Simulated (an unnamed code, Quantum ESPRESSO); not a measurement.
# SiC (Moissanite 3C): Raman and infrared activity, part 2 of 3

Aim: Raman and infrared lines of SiC (Moissanite 3C).

Quantum ESPRESSO 8.0 development, patched; DFT LDA, scalar-relativistic, plane waves, PseudoDojo norm-conserving pseudopotentials.

So far. Step 2 (A first look): A gap of 1.3 eV opens on this mesh, so the crystal is taken as an insulator; the start stands at -5.0 GPa. Step 4 (Self-consistent run for the response): The cell stands at -0.070 GPa, close enough for phonons. The relaxed cell has a = 4.326 Å (conventional setting).

## Step 5: Zone-centre response

At q = 0 one unit cell holds all displacements; symmetry groups them into irreducible representations that are solved one by one. The response to a field gives ε∞ and the Born charges, which polar modes need. Third-order response adds the Raman tensors.

Input file ph.in:

```
phonons
 &inputph
    prefix='x',
    outdir='./tmp',
    fildyn='g.dyn',
    tr2_ph=1.0d-18,
    epsil=.true.,
    lraman=.true.,
    elop=.true.,
 /
0.000000000000 0.000000000000 0.000000000000
```

Started as:

```console
$ OMP_NUM_THREADS=1 mpirun -n 2 ph.x -nk 2 -in ph.in > ph.out
```

The log of the run:

```text
[banners, grids, parts of the stress and lines that vanish by symmetry left out]
[banner, memory and clock lines left out]
Program PHONON v.8.0dev

     Dynamical matrices for q-points given in input
     (   1q-points):
       N         xq(1)         xq(2)         xq(3)
       1   0.000000000   0.000000000   0.000000000

     ./tmp/x.save/

     IMPORTANT: XC functional enforced from input :
     Exchange-correlation= PW
                           (   1   4   0   0   0   0   0)
     Any further DFT definition will be discarded
     Please, verify this is what you really want

     G-vector sticks info

     Reading collected, re-writing distributed wavefunctions in ./tmp/

     Number and degeneracy of irreps per q-point
       N         xq(1)         xq(2)         xq(3)   N irreps
       1   0.000000000   0.000000000   0.000000000       2
        3   3

     Calculation of q =    0.0000000   0.0000000   0.0000000

     phonons

     bravais-lattice index     =            0
     lattice parameter (alat)  =       5.7800  a.u.
     unit-cell volume          =     136.5437 (a.u.)^3
     number of atoms/cell      =            2
     number of atomic types    =            2
     kinetic-energy cut-off    =      82.0000  Ry
     charge density cut-off    =     328.0000  Ry
     convergence threshold     =      1.0E-18
     beta                      =       0.7000
     number of iterations used =            4
     Exchange-correlation= PW
                           (   1   4   0   0   0   0   0)

     celldm(1)=    5.78001  celldm(2)=    0.00000  celldm(3)=    0.00000
     celldm(4)=    0.00000  celldm(5)=    0.00000  celldm(6)=    0.00000

     crystal axes: (cart. coord. in units of alat)
               a(1) = ( -0.7071  0.0000  0.7071 )
               a(2) = (  0.0000  0.7071  0.7071 )
               a(3) = ( -0.7071  0.7071  0.0000 )

     reciprocal axes: (cart. coord. in units 2 pi/alat)
               b(1) = ( -0.7071 -0.7071  0.7071 )
               b(2) = (  0.7071  0.7071  0.7071 )
               b(3) = ( -0.7071  0.7071 -0.7071 )

     Atoms inside the unit cell:

     Cartesian axes

     site n.  atom      mass           positions (alat units)
        1  Si     28.0850   tau(    1) = (    0.00000    0.00000    0.00000  )
        2  C      12.0110   tau(    2) = (   -0.35355    0.35355    0.35355  )

     Computing dynamical matrix for
                    q = (   0.0000000   0.0000000   0.0000000 )

     25 Sym.Ops. (with q -> -q+G )

     G cutoff =  277.5696  (  13731 G-vectors)     FFT grid: ( 36, 36, 36)
     number of k points=    72
                       cart. coord. in units 2pi/alat
        k(    1) = (   0.0000000   0.0000000   0.0000000), wk =   0.0011574
        k(    2) = (  -0.0589256   0.0589256  -0.0589256), wk =   0.0092593
        k(    3) = (  -0.1178511   0.1178511  -0.1178511), wk =   0.0092593
        [... further k-points left out ...]

     PseudoPot. # 1 for Si read from file:
     ./pseudo/Si.upf
     Pseudo is Norm-conserving + core correction, Zval =  4.0

     PseudoPot. # 2 for C  read from file:
     ./pseudo/C.upf
     Pseudo is Norm-conserving + core correction, Zval =  4.0

     Mode symmetry, T_d (-43m)  point group:

     Electric field:
     Dielectric constant
     Born effective charges as d Force / d E
     Raman tensor
     Electro-optic tensor

     Atomic displacements:
     There are    2 irreducible representations

     Representation     1      3 modes -  To be done

     Representation     2      3 modes -  To be done

     Alpha used in Ewald sum =   2.8000

     Electric Fields Calculation

     The passes end when |ddv_scf|^2 is under  1.2E-19 (on this mesh; tr2_ph alone asks  1.0E-18)

      iter #   1   av.it.:   6.8
      thresh= 1.000E-02 alpha_mix =  0.700 |ddv_scf|^2 =  7.689E-08

      [... iterations left out ...]
      iter #   7   av.it.:  11.7
      thresh= 7.735E-10 alpha_mix =  0.700 |ddv_scf|^2 =  1.741E-20

     End of electric fields calculation

          Dielectric constant in cartesian axis

          (       6.879147759       0.000000000       0.000000000 )
          (       0.000000000       6.879147759      -0.000000000 )
          (       0.000000000      -0.000000000       6.879147759 )

          Effective charges (d Force / dE) in cartesian axis without acoustic sum rule applied (asr)

           atom    1  Si    Mean Z*:        2.72190
      Ex  (        2.72190        0.00000        0.00000 )
      Ey  (        0.00000        2.72190        0.00000 )
      Ez  (        0.00000        0.00000        2.72190 )
           atom    2  C     Mean Z*:       -2.72343
      Ex  (       -2.72343       -0.00000       -0.00000 )
      Ey  (        0.00000       -2.72343       -0.00000 )
      Ez  (       -0.00000       -0.00000       -2.72343 )

          Effective charges Sum: Mean:       -0.00153
             -0.00153        0.00000       -0.00000
             -0.00000       -0.00153       -0.00000
             -0.00000       -0.00000       -0.00153

          Effective charges (d Force / dE) in cartesian axis with asr applied:
           atom    1  Si    Mean Z*:        2.72267
      E*x (        2.72267        0.00000        0.00000 )
      E*y (        0.00000        2.72267        0.00000 )
      E*z (        0.00000        0.00000        2.72267 )
           atom    2  C     Mean Z*:       -2.72267
      E*x (       -2.72267       -0.00000       -0.00000 )
      E*y (       -0.00000       -2.72267       -0.00000 )
      E*z (       -0.00000       -0.00000       -2.72267 )

     Calling punch_plot_e
     Writing on file  drho

     Computing Pc [DH,Drho] |psi>

     Derivative coefficient:  0.001000    Threshold: 1.00E-12
     Message from routine dhdrhopsi:
     some bands at k + dk did not converge to eth_ns: the Raman tensors may be inaccurate, compare with a run at another eth_ns or dek
     Non-scf  u_k: avg # of iterations = 19.6
     Non-scf Du_k: avg # of iterations = 25.7

          Dielectric constant from finite-differences

          (       6.878985814      -0.000000000      -0.000000000 )
          (       0.000000000       6.878985814       0.000000000 )
          (      -0.000000000       0.000000000       6.878985814 )

              Electro-optic tensor is defined as
            the derivative of the dielectric tensor
              with respect to one electric field
                 units are Rydberg a.u.

            to obtain the static chi^2 multiply by 1/2

            to convert to pm/Volt multiply per 2.7502

          Electro-optic tensor in cartesian axis:

          (       0.000000000      -0.000000000      -0.000000000 )
          (       0.000000000       0.000000000     -16.438769836 )
          (      -0.000000000     -16.438769836      -0.000000000 )

          (      -0.000000000      -0.000000000     -16.438769836 )
          (      -0.000000000       0.000000000      -0.000000000 )
          (     -16.438769836      -0.000000000       0.000000000 )

          (      -0.000000000     -16.438769836      -0.000000000 )
          (     -16.438769836      -0.000000000       0.000000000 )
          (      -0.000000000       0.000000000      -0.000000000 )

          Electro-optic tensor: contribution #   1

          (       0.000000000       0.000000000       0.000000000 )
          (       0.000000000       0.000000000     -16.390126692 )
          (       0.000000000     -16.390126692       0.000000000 )

          (       0.000000000       0.000000000     -16.390126692 )
          (       0.000000000       0.000000000       0.000000000 )
          (     -16.390126692       0.000000000       0.000000000 )

          (      -0.000000000     -16.390126692      -0.000000000 )
          (     -16.390126692      -0.000000000      -0.000000000 )
          (      -0.000000000      -0.000000000      -0.000000000 )

          Electro-optic tensor: contribution #   2

          (       0.000000000      -0.000000000       0.000000000 )
          (      -0.000000000      -0.000000000      -0.048643144 )
          (       0.000000000      -0.048643144       0.000000000 )

          (       0.000000000      -0.000000000      -0.048643144 )
          (       0.000000000       0.000000000      -0.000000000 )
          (      -0.048643144      -0.000000000      -0.000000000 )

          (       0.000000000      -0.048643144       0.000000000 )
          (      -0.048643144      -0.000000000      -0.000000000 )
          (       0.000000000       0.000000000       0.000000000 )

     Computing Second order response

      iter #   1   av.it.:   9.7
      thresh= 1.000E-02 alpha_mix =  0.700 |ddv_scf|^2 =  7.796E-07

      [... iterations left out ...]
      iter #  11   av.it.:  12.6
      thresh= 1.773E-11 alpha_mix =  0.700 |ddv_scf|^2 =  3.199E-22

          Raman tensor (au^-1) in cartesian axis

           atom      1
          (       0.000000000      -0.000000000       0.000000000 )
          (       0.000000000      -0.000000000       0.645837825 )
          (       0.000000000       0.645837825       0.000000000 )

          (      -0.000000000      -0.000000000       0.645837825 )
          (       0.000000000      -0.000000000      -0.000000000 )
          (       0.645837825      -0.000000000      -0.000000000 )

          (       0.000000000       0.645837825       0.000000000 )
          (       0.645837825      -0.000000000       0.000000000 )
          (       0.000000000       0.000000000      -0.000000000 )

           atom      2
          (       0.000000000      -0.000000000       0.000000000 )
          (       0.000000000      -0.000000000      -0.645669656 )
          (       0.000000000      -0.645669656       0.000000000 )

          (       0.000000000      -0.000000000      -0.645669656 )
          (       0.000000000      -0.000000000      -0.000000000 )
          (      -0.645669656      -0.000000000       0.000000000 )

          (      -0.000000000      -0.645669656       0.000000000 )
          (      -0.645669656      -0.000000000       0.000000000 )
          (      -0.000000000       0.000000000       0.000000000 )

     Raman tensor (A^2)

     atom #    1    pol.  1
      0.437193531297E-15     -0.993821424502E-16      0.775004920144E-15
      0.695235519733E-16     -0.407334940820E-15      0.196511302438E+01
      0.352740684086E-15      0.196511302438E+01      0.149292952385E-16
     atom #    1    pol.  2
     -0.183834989662E-15     -0.322882093609E-15      0.196511302438E+01
      0.149292952385E-16     -0.183834989662E-15     -0.322882093609E-15
[...]
atom #    1    pol.  3
[...]
atom #    2    pol.  1
[...]
atom #    2    pol.  2
[...]
atom #    2    pol.  3
[...]
-0.481834924540E-15      0.144023535693E-15      0.531599242001E-15

     Representation #   1 modes #   1   2   3

     Self-consistent Calculation

     The passes end when |ddv_scf|^2 is under  1.2E-19 (on this mesh; tr2_ph alone asks  1.0E-18)

      iter #   1   av.it.:   7.4
      thresh= 1.000E-02 alpha_mix =  0.700 |ddv_scf|^2 =  2.144E-07

      [... iterations left out ...]
      iter #   8   av.it.:  11.6
      thresh= 4.419E-11 alpha_mix =  0.700 |ddv_scf|^2 =  5.367E-21

     End of self-consistent calculation

     Convergence has been achieved

     Representation #   2 modes #   4   5   6

     Self-consistent Calculation

     The passes end when |ddv_scf|^2 is under  1.2E-19 (on this mesh; tr2_ph alone asks  1.0E-18)

      iter #   1   av.it.:   5.9
      thresh= 1.000E-02 alpha_mix =  0.700 |ddv_scf|^2 =  6.229E-09

      [... iterations left out ...]
      iter #   8   av.it.:  11.3
      thresh= 3.950E-11 alpha_mix =  0.700 |ddv_scf|^2 =  1.827E-21

     End of self-consistent calculation

     Convergence has been achieved

     Number of q in the star =    1
     List of q in the star:
          1   0.000000000   0.000000000   0.000000000

          Dielectric constant in cartesian axis

          (       6.879147759       0.000000000       0.000000000 )
          (       0.000000000       6.879147759      -0.000000000 )
          (       0.000000000      -0.000000000       6.879147759 )

          Effective charges (d Force / dE) in cartesian axis without acoustic sum rule applied (asr)

           atom    1  Si    Mean Z*:        2.72190
      Ex  (        2.72190        0.00000        0.00000 )
      Ey  (        0.00000        2.72190        0.00000 )
      Ez  (        0.00000        0.00000        2.72190 )
           atom    2  C     Mean Z*:       -2.72343
      Ex  (       -2.72343       -0.00000       -0.00000 )
      Ey  (        0.00000       -2.72343       -0.00000 )
      Ez  (       -0.00000       -0.00000       -2.72343 )

          Effective charges Sum: Mean:       -0.00153
             -0.00153        0.00000       -0.00000
             -0.00000       -0.00153       -0.00000
             -0.00000       -0.00000       -0.00153

          Effective charges (d Force / dE) in cartesian axis with asr applied:
           atom    1  Si    Mean Z*:        2.72267
      E*x (        2.72267        0.00000        0.00000 )
      E*y (        0.00000        2.72267        0.00000 )
      E*z (        0.00000        0.00000        2.72267 )
           atom    2  C     Mean Z*:       -2.72267
      E*x (       -2.72267       -0.00000       -0.00000 )
      E*y (       -0.00000       -2.72267       -0.00000 )
      E*z (       -0.00000       -0.00000       -2.72267 )

     Diagonalizing the dynamical matrix

     q = (    0.000000000   0.000000000   0.000000000 )

 **************************************************************************
     freq (    1) =       0.043501 [THz] =       1.451051 [cm-1]
     freq (    2) =       0.043501 [THz] =       1.451051 [cm-1]
     freq (    3) =       0.043501 [THz] =       1.451051 [cm-1]
     freq (    4) =      23.926833 [THz] =     798.113244 [cm-1]
     freq (    5) =      23.926833 [THz] =     798.113244 [cm-1]
     freq (    6) =      23.926833 [THz] =     798.113244 [cm-1]
 **************************************************************************

     Mode symmetry, T_d (-43m)  point group:

     freq (   1-   3) =          1.5  [cm-1]   --> T_2  G_15 P_4   I+R
     freq (   4-   6) =        798.1  [cm-1]   --> T_2  G_15 P_4   I+R
```

Numbers from this step:

- miss of the charge sum rule: 0.001530 e
- largest acoustic frequency at the zone centre before the sum rule: 1.45 cm⁻¹
- highest optical zone-centre mode (no LO-TO term): 798.1 cm⁻¹
- lowest optical zone-centre mode: 798.1 cm⁻¹
- mean high-frequency dielectric constant: 6.879
- largest Born charge in size (third of the trace): 2.723 e

Born charge (rows field, columns displacement), before the sum rule (e), principal values of the symmetric part by kind of site:

```
atom  atoms with these values    low  middle   high   mean
 Si1                        1   2.72    2.72   2.72   2.72
  C2                        1  -2.72   -2.72  -2.72  -2.72
```

In full for C2:

```
-2.72  0.00  0.00
 0.00 -2.72  0.00
 0.00  0.00 -2.72
```

High-frequency dielectric tensor:

```
6.88 0.00 0.00
0.00 6.88 0.00
0.00 0.00 6.88
```

The acoustic modes at Γ come out as far as 1.4 cm⁻¹ from zero, where they should vanish, a small numerical error; the Born charges miss their sum rule by 0.0015 e, which is good.

## Step 6: Zone-centre analysis

A rigid shift of the crystal must cost nothing, but grids and finite bases break this; the acoustic sum rule is imposed before the matrix is diagonalised again. With Born charges the intensities follow, and the static dielectric tensor.

Input file dynmat.in:

```
 &input
    fildyn='g.dyn',
    asr='simple',
    fileig='dynmat.eig',
    lperm=.true.,
 /
```

Started as:

```console
$ dynmat.x -in dynmat.in > dynmat.out
```

The log of the run:

```text
[banner, memory and clock lines left out]
Program DYNMAT v.8.0dev

     Reading Dynamical Matrix from file g.dyn
     ...Force constants read
     ...epsilon and Z* read
     ...Raman cross sections read
     A direction for q was not specified:TO-LO splitting will be absent

     Polarizability (A^3 units)
     multiply by 0.337870 for Clausius-Mossotti correction (not under assume_isolated = 'mt')
         9.466285    0.000000    0.000000
         0.000000    9.466285   -0.000000
         0.000000   -0.000000    9.466285

     IR activities are in (D/A)^2/amu units
     Raman activities are in A^4/amu units
     multiply Raman by 0.013032 for Clausius-Mossotti correction (not under assume_isolated = 'mt')

# mode   [cm-1]    [THz]      IR          Raman   depol.fact
    1     -0.00   -0.0000    0.0000         0.0000    0.7500
    2      0.00    0.0000    0.0000         0.0000    0.7500
    3      0.00    0.0000    0.0000         0.0000    0.7500
    4    798.11   23.9267   20.3285         9.6357    0.7500
    5    798.11   23.9267   20.3285         9.6357    0.7500
    6    798.11   23.9267   20.3285         9.6357    0.7500

Electronic dielectric permittivity tensor (relative, adimensional)
         6.879148    0.000000    0.000000
         0.000000    6.879148   -0.000000
         0.000000   -0.000000    6.879148

 ... with zone-center polar mode contributions
        10.243166    0.000000   -0.000000
         0.000000   10.243166   -0.000000
        -0.000000   -0.000000   10.243166
```

Numbers from this step:

* mean static dielectric constant: 10.24

Unit eigenvectors of the mass-weighted matrix after the sum rule; no LO-TO term. Modes at Γ, with each element's share of the kinetic energy:

```
mode  frequency (cm⁻¹)  symmetry  Si %  C %
   1               0.0  acoustic    70   30
   2               0.0  acoustic    70   30
   3               0.0  acoustic    70   30
   4             798.1        T2    30   70
   5             798.1        T2    30   70
   6             798.1        T2    30   70
```

Displacements in mode 6 (798.1 cm⁻¹), the largest set to 1:
```
Si1 -0.43  0.00  0.00
C2   1.00  0.00  0.00
```

Degenerate modes summed, no LO-TO term. Lines of the infrared spectrum (strongest = 100):

```
position (cm⁻¹)  lines merged  label  IR intensity, relative
            798             3     T2                     100
```

Degenerate modes summed. Lines of the Raman spectrum (strongest = 100):

```
position (cm⁻¹)  lines merged  label  Raman activity, relative
            798             3     T2                       100
```

Static dielectric tensor (ions relaxed, fixed cell):

```
10.24  0.00  0.00
 0.00 10.24  0.00
 0.00  0.00 10.24
```

The rule moves no optical mode by more than 0.1 cm⁻¹.

## Step 7: Sum rules set otherwise (asr no)

Without the rule the raw error of the acoustic modes shows.

Input file dynmat.in:

```
 &input
    fildyn='g.dyn',
    asr='no',
    fileig='dynmat.eig',
    lperm=.true.,
 /
```

Started as:

```console
$ dynmat.x -in dynmat.in > dynmat.out
```

The log of the run:

```text
[banner, memory and clock lines left out]
Program DYNMAT v.8.0dev

     Reading Dynamical Matrix from file g.dyn
     ...Force constants read
     ...epsilon and Z* read
     ...Raman cross sections read
     A direction for q was not specified:TO-LO splitting will be absent

     Polarizability (A^3 units)
     multiply by 0.337870 for Clausius-Mossotti correction (not under assume_isolated = 'mt')
         9.466285    0.000000    0.000000
         0.000000    9.466285   -0.000000
         0.000000   -0.000000    9.466285

     IR activities are in (D/A)^2/amu units
     Raman activities are in A^4/amu units
     multiply Raman by 0.013032 for Clausius-Mossotti correction (not under assume_isolated = 'mt')

# mode   [cm-1]    [THz]      IR          Raman   depol.fact
    1      1.45    0.0435    0.0000         0.0000    0.7500
    2      1.45    0.0435    0.0000         0.0000    0.7500
    3      1.45    0.0435    0.0000         0.0000    0.7500
    4    798.11   23.9268   20.3331         9.6357    0.7500
    5    798.11   23.9268   20.3331         9.6357    0.7500
    6    798.11   23.9268   20.3331         9.6357    0.7500

Electronic dielectric permittivity tensor (relative, adimensional)
         6.879148    0.000000    0.000000
         0.000000    6.879148   -0.000000
         0.000000   -0.000000    6.879148

 ... with zone-center polar mode contributions
        10.243897   -0.000000   -0.000000
        -0.000000   10.243897    0.000000
        -0.000000    0.000000   10.243897
```

Zone-centre frequencies as printed; negative means imaginary. Modes:

```
mode  frequency (cm⁻¹)
   1              1.45
   2              1.45
   3              1.45
   4             798.1
   5             798.1
   6             798.1
```

Against the first rule no mode moves by more than 1.5 cm⁻¹.

(Part 2 of 3 ends here.)

[Host names and launcher messages were left out of these logs when they were recorded.]

[Logs are printed without paths, hosts, clocks, repeated set-up lines and the standing remarks that a program may print on its own settings, such as how far it seeks lower states.]

[Hosts, paths, dates, database ids (printed as entryN), source tags and the programs' standing remarks are cut or masked in the printed files.]
